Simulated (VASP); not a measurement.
Wanted: the native input for a VASP 6.6.1 run.

| Quantity | Value |
| --- | --- |
| Task | single point |
| Functional | PBE |
| Potentials or basis | VASP PAW PBE potentials, release 64 (Pd, Te) |
| Cutoff | 520 eV |
| k mesh | 10 × 10 × 10 |
| Occupations | fermi-dirac, width 0.1 eV |
| Spin | no spin polarisation |
| Dipole correction | no |
| Further INCAR settings | ALGO = Normal; EDIFF = 1e-06; NBANDS = 15 |

The structure of TePd lies in POSCAR:

```
TePd
1.0
    0.0000000000      3.0410377600      3.0410377600
    3.0410377600      0.0000000000      3.0410377600
    3.0410377600      3.0410377600      0.0000000000
Pd Te
1 1
Direct
    0.0000000000      0.0000000000      0.0000000000
    0.2500000000      0.2500000000      0.2500000000
```

The cell was built by a generator and needn't be a form met in nature.

The input as run:

INCAR

```
SYSTEM = TePd
  ALGO = Normal
  EDIFF = 1E-6
  ENCUT = 520
  GGA = PE
  ISIF = 2
  ISMEAR = -1
  LASPH = .TRUE.
  LCHARG = .TRUE.
  LELF = .TRUE.
  LREAL = .FALSE.
  LVHAR = .TRUE.
  LWAVE = .FALSE.
  NBANDS = 15
  NELM = 100
  PREC = Accurate
  SIGMA = 0.1
```

KPOINTS

```
k-points
0
G
  10 10 10
  0 0 0
```

Potentials or basis: VASP PAW PBE potentials, release 64 (Pd, Te).

Launch:

```sh
$ cat potpaw_PBE.64/Pd/POTCAR potpaw_PBE.64/Te/POTCAR > POTCAR
$ mpirun -np 1 vasp_std > vasp.out
```

It gave:

```yaml
Pressure: -1.2 GPa
Band_gap_on_the_k_mesh: none (metal or under the smearing width)
```

Wall time 30 s on 1 thread of Intel(R) Xeon(R) Platinum 8488C (Sapphire Rapids), with other jobs on the host, peak memory 0.19 GiB.
